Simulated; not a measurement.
# LuBi: the cell at several levels of theory

The task here is to estimate one member of a computed series from the others.

Program: an electronic-structure code. PAW datasets, plane waves, zero pressure. Spin-unpolarised throughout. Whether this structure exists isn't addressed.

**The structure to begin with**

It is cubic, F-43m (No. 216); a = 7.581 Å in the conventional setting, 54.45 Å³ an atom. Lu has 4 Bi at 3.28 Å; Bi has 4 Lu at 3.28 Å.

As a file:

```xyz
2
Lattice="0.0000 3.7903 3.7903 3.7903 0.0000 3.7903 3.7903 3.7903 0.0000" Properties=species:S:1:pos:R:3 pbc="T T T"
Lu    0.0000    0.0000    0.0000
Bi    1.8952    1.8952    1.8952
```

Set-up of the first run:

File input.yaml:

```yaml
crystal:
  lattice:
    - [0.0, 3.7903045172, 3.7903045172]
    - [3.7903045172, 0.0, 3.7903045172]
    - [3.7903045172, 3.7903045172, 0.0]
  atoms:
    - { symbol: Lu, position: [0.0, 0.0, 0.0] }
    - { symbol: Bi, position: [0.25, 0.25, 0.25] }
kpoints:
  mp_grid: { grid: [6, 6, 6] }
hamiltonian:
  xc: pbe
scf:
  occupations: { method: fermi_dirac, width: 0.02 }
relax:
  f_tol: 0.005
  cell: {}
output:
  write_density: true
  write_potential: true
  elf: true
  volumetric_format: npy
```

Run with:

```
$ dft run input.yaml --threads 2 --pin off --max-ram 2211MiB --backend cpu --events-out ev --progress --plain --runs-dir out
```

Steps of the session up to this table: Relaxing with PBE; r2SCAN: cell and atoms; Relaxation with PBEsol; Relaxation with LDA; Relaxation with HSE06.

One table of the session follows, with a row left open; its other results are not shown here.

| level | a (Å) | volume (Å³/atom) |
| --- | --- | --- |
| PBE | 6.983 | 42.570 |
| r2SCAN | ? | ? |
| PBEsol | 6.875 | 40.612 |
| LDA | 6.791 | 39.147 |
| HSE06 | 6.960 | 42.152 |

**Question.** Estimate the row for r2SCAN.

As computed: a (Å): 6.925; volume (Å³/atom): 41.506. In the column «a (Å)» it lies between PBEsol (6.875) and HSE06 (6.960).

In words: The first relaxation changed the volume by -21.8 % from the start. The volume runs from LDA (least) to PBE (most), a spread of 8.7 %, or 2.8 % in length if all axes shared it alike. The meshes differ: PBE 6×6×6, r2SCAN 6×6×6, PBEsol 6×6×6, LDA 6×6×6, HSE06 4×4×4.

Wall time of the runs with 2 atoms in the input: LDA relaxation, 8.4 s; PBEsol relaxation, 8.6 s; PBE relaxation, 12 s; r2SCAN relaxation, 14 s; HSE06 relaxation, 72 s. They ran on 2 threads of Arm Neoverse V2. The times give a sense of scale, and aren't a controlled comparison. The hosts were shared with other jobs. The program was a development build.
